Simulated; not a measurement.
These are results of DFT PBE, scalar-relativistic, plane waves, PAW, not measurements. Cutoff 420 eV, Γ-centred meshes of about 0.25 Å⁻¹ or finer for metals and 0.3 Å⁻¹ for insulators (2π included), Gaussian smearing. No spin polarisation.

Relaxed forms of Sn2HgBN3:

Cell 1.

```
CELL_PARAMETERS angstrom
5.39281 0.00000 0.00000
-2.69640 4.67031 0.00000
0.00000 0.00000 7.91356
ATOMIC_POSITIONS crystal
Sn 0.33333 0.66667 0.47608
Sn 0.66667 0.33333 0.47608
B 0.00000 0.00000 0.38833
Hg 0.00000 0.00000 0.91546
N 0.27174 0.00000 0.38491
N 0.00000 0.27174 0.38491
N 0.72826 0.72826 0.38491
```

Cell 2.

```
CELL_PARAMETERS angstrom
4.52347 -2.61251 0.00000
4.52347 2.61251 0.00000
-2.94438 0.00000 7.22983
ATOMIC_POSITIONS crystal
Sn 0.29929 0.44290 0.61568
Sn 0.55710 0.70071 0.38432
B 0.92862 0.07138 0.50000
Hg 0.42805 0.57195 0.00000
N 0.64914 0.35086 0.50000
N 0.20867 0.07126 0.50077
N 0.92874 0.79132 0.49923
```

Q: How do gap and energy differ between these forms?

A: Gaps on the mesh: 1.22 eV for cell 2, none for cell 1. Lowest in energy is cell 2; cell 1 lies 291 meV/atom higher. The lowest form also has the widest gap. Counting N atoms around B, Hg and Sn (those within 1.25 times the shortest such distance or 1.15 times the sum of covalent radii; a plus sign parts nearer from farther groups; the shortest distance is added where it is long for a bond): cell 1 (P31m, 28.5 Å³/atom) has Sn 3, Hg 3+3 from 4.0 Å, B 3; cell 2 (C2, 24.4 Å³/atom) has Sn 3, Hg 6+6 from 4.1 Å, B 3.

Gaps are read on each cell's k mesh and can be smaller between its points; Kohn–Sham gaps at this level usually fall short of measured ones, and a small gap can close altogether. No dispersion correction is applied, so the spacing and binding between layers, chains or molecules are poorly described (P31m), and this can change margins and order among such cells. Spin–orbit coupling, which can matter for Hg, is left out. With atoms moved at random, cell 1 (by 291 meV/atom) fell into a lower structure and cell 2 came back. Some structure types and database cells were kept out of the candidates from the start, so a known form may be missing.

Wall time of the runs, where recorded: PBE cell relaxation (2 runs, 7 atoms), 36 s to 2.3 min each on 1 to 4 threads; PBE phonon run, 8.5 min on 3 threads. They ran on Arm Neoverse V1. Launch command of the longest: `dft run input.yaml --threads 3 --pin off --max-ram 7680MiB --backend cpu --events-out ev --progress --plain --runs-dir out`. This isn't a like-for-like benchmark. The hosts were shared, so the times are rough. The program was a development build.
